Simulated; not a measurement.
The calculation used an electronic-structure code, DFT PBE, scalar-relativistic, plane waves, PAW. Settings: cutoff 420 eV, Γ-centred meshes spaced at most about 0.3 Å⁻¹, and about 0.25 Å⁻¹ or finer for metals (2π included), Gaussian smearing. No spin polarisation.

All energies are static (0 K, no zero-point motion).

**Question.** Which of these relaxed structures of Sn₂As₂Se is the lowest in energy?
A.

```
CELL_PARAMETERS angstrom
5.16945 0.00000 0.00000
-2.58473 4.47688 0.00000
0.00000 0.00000 5.82740
ATOMIC_POSITIONS crystal
Sn 0.33333 0.66667 0.50000
Sn 0.66667 0.33333 0.50000
As 0.33333 0.66667 0.00000
As 0.66667 0.33333 0.00000
Se 0.00000 0.00000 0.50000
```

B.

```
CELL_PARAMETERS angstrom
-2.65548 2.65548 4.44240
2.65548 -2.65548 4.44240
2.65548 2.65548 -4.44240
ATOMIC_POSITIONS crystal
Sn 0.75000 0.25000 0.50000
Sn 0.25000 0.75000 0.50000
As 0.13875 0.13875 0.00000
As 0.86125 0.86125 0.00000
Se 0.50000 0.50000 0.00000
```

C.

```
CELL_PARAMETERS angstrom
2.84202 -5.63996 0.00000
2.84202 5.63996 0.00000
0.00000 0.00000 5.00740
ATOMIC_POSITIONS crystal
Sn 0.75171 0.75171 0.00000
Sn 0.24829 0.24829 0.00000
As 0.00000 0.50000 0.00000
As 0.50000 0.00000 0.00000
Se 0.50000 0.50000 0.50000
```

**Answer.** B. The next of these, A, lies 189 meV/atom higher. Forms: B I4/mmm; A P6/mmm; C Cmmm. Counting As or Se atoms around Sn (for each partner element, those within 1.25 times its shortest distance or 1.15 times the sum of covalent radii, where it is the nearest in units of that sum or under 1.3): B has Sn 4; A has Sn 5; C has Sn 4. B holds As–As pairs (shortest 2.47 Å) (bonds between like non-metal atoms; other contacts aren't counted). All come from invented guesses.

Cells relaxed within their symmetry can be saddle points. Some candidate types were left out of the draw beforehand, so a known form may be missing.
